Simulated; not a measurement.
A free-standing Janus 1T monolayer of BaFCl was relaxed with 5 functionals, cell and atoms free, the symmetry of the start kept (meshes: PBE 6×6×1, r2SCAN 6×6×1, PBEsol 6×6×1, LDA 6×6×1, HSE06 6×6×1). Values at 0 K without nuclear motion; spin polarisation is off, and the phase may be a hypothetical one.

The r2SCAN result:
```cif
data_structure
_symmetry_space_group_name_H-M 'P 1'
_symmetry_Int_Tables_number 1
_cell_length_a 4.3938
_cell_length_b 4.3938
_cell_length_c 30.4772
_cell_angle_alpha 90.000
_cell_angle_beta 90.000
_cell_angle_gamma 120.000
_cell_volume 509.55
loop_
_atom_site_label
_atom_site_type_symbol
_atom_site_fract_x
_atom_site_fract_y
_atom_site_fract_z
_atom_site_occupancy
Ba1 Ba 0.00000 0.00000 0.30397 1
F1 F 0.33333 0.66667 0.33141 1
Cl1 Cl 0.66667 0.33333 0.25053 1
```
The sheet repeats along a and b alone.

In-plane lattice: a = 4.394 Å, b = 4.394 Å, γ = 120.0°; thickness between the outer nuclei 2.46 Å. Ba is surrounded by 3 F at 2.67 Å and 3 Cl at 3.01 Å; F is surrounded by 3 Ba at 2.67 Å; Cl is surrounded by 3 Ba at 3.01 Å.

(1) How does the cell change with LDA?

(2) What lattice does PBEsol give?

(3) Held at the r2SCAN cell, what mean stress do LDA and PBE find, and does its sign point to their own minimum?

Answers

(1) a = 4.272 Å; the area differs by -5.5 % from r2SCAN's. Ba has 3 F at 2.59 Å and 3 Cl at 2.95 Å; F has 3 Ba at 2.59 Å; Cl has 3 Ba at 2.95 Å.

(2) a = 4.337 Å; the area differs by -2.6 % from r2SCAN's. Around Ba lie 3 F at 2.64 Å and 3 Cl at 2.98 Å; around F lie 3 Ba at 2.64 Å; around Cl lie 3 Ba at 2.98 Å.

(3) Yes. LDA -1.73 N/m, and its relaxed area is -5.5 % from r2SCAN's; PBE +0.22 N/m, and its relaxed area is +0.6 % from r2SCAN's. Compression counts positive, so a positive stress asks for a larger cell.

Wall-clock times with 3 atoms in the input: LDA single point, 2.1 s; PBE band structure, 3.5 s; PBEsol relaxation, 8 s; LDA relaxation, 8.9 s; PBE relaxation, 13 s; r2SCAN relaxation, 23 s; HSE06 relaxation, 5.4 min. They ran on 4 threads of Intel Xeon 6975P-C (Granite Rapids). Launch command: `dft run input.yaml --threads 4 --pin off --max-ram 5529MiB --backend cpu --events-out ev --progress --plain --runs-dir out`. The times give a sense of scale, and aren't a controlled comparison. The hosts were shared, so the times are rough. The program was a development build.
